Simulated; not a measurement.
GePd under changes of volume

One of the cells (15.953 Å³/atom); the others are scaled copies at fixed shape and fractional positions:

```
Ge Pd
1.0
     3.17167    0.00000    0.00000
     0.00000    3.17167    0.00000
     0.00000    0.00000    3.17167
Ge Pd
1 1
Direct
  0.00000 0.00000 0.00000
  0.50000 0.50000 0.50000
```

The cell was built by a generator and needn't be a form met in nature.

```yaml
Program: an electronic-structure code
Functional: PBE
Potentials_or_basis: built-in PAW
Cutoff: "420 eV (not typed: the program's choice for these potentials)"
k_mesh: 8 × 8 × 8
Occupations: fermi-dirac, width 0.05 eV
Spin: no spin polarisation
```

| volume (Å³/atom) | energy over the lowest point (meV/atom) | pressure (GPa) |
| --- | --- | --- |
| 14.996 | 27.67 | 9.4 |
| 15.315 | ? | ? |
| 15.634 | 3.35 | 3.0 |
| 15.953 | 0.00 | 0.3 |
| 16.272 | 1.72 | -2.1 |
| 16.591 | 7.97 | -4.2 |
| 16.910 | 18.22 | -6.0 |

**Question.** What does the run at 15.315 Å³/atom give?

**Answer.** Energy over the lowest point 12.32 meV/atom; pressure 6.0 GPa.

Worked out: A Birch-Murnaghan fit of order 3 (a polynomial in V^(-2/3)) to the other rows has its minimum at 16.00 Å³/atom with B0 = V·E''(V) = 125 GPa and B' = 4.7. It gives 12.34 meV/atom at 15.315 Å³/atom, against the run's 12.32, and -dE/dV = 6.0 GPa, against 6.0.

Energies are extrapolated to zero smearing.

Time and hardware: 7 timed runs behind this (PBE single point; inputs of 2 atoms) took 0.88 to 1.2 s of wall time each (median 0.92 s), on one thread of Intel Xeon at 2.3 GHz. Launch command: `dft run input.yaml --threads 1 --pin off --max-ram 3584MiB --backend cpu --events-out ev --progress --plain --runs-dir out`. The hosts were shared, so the times are rough. The program was a development build.
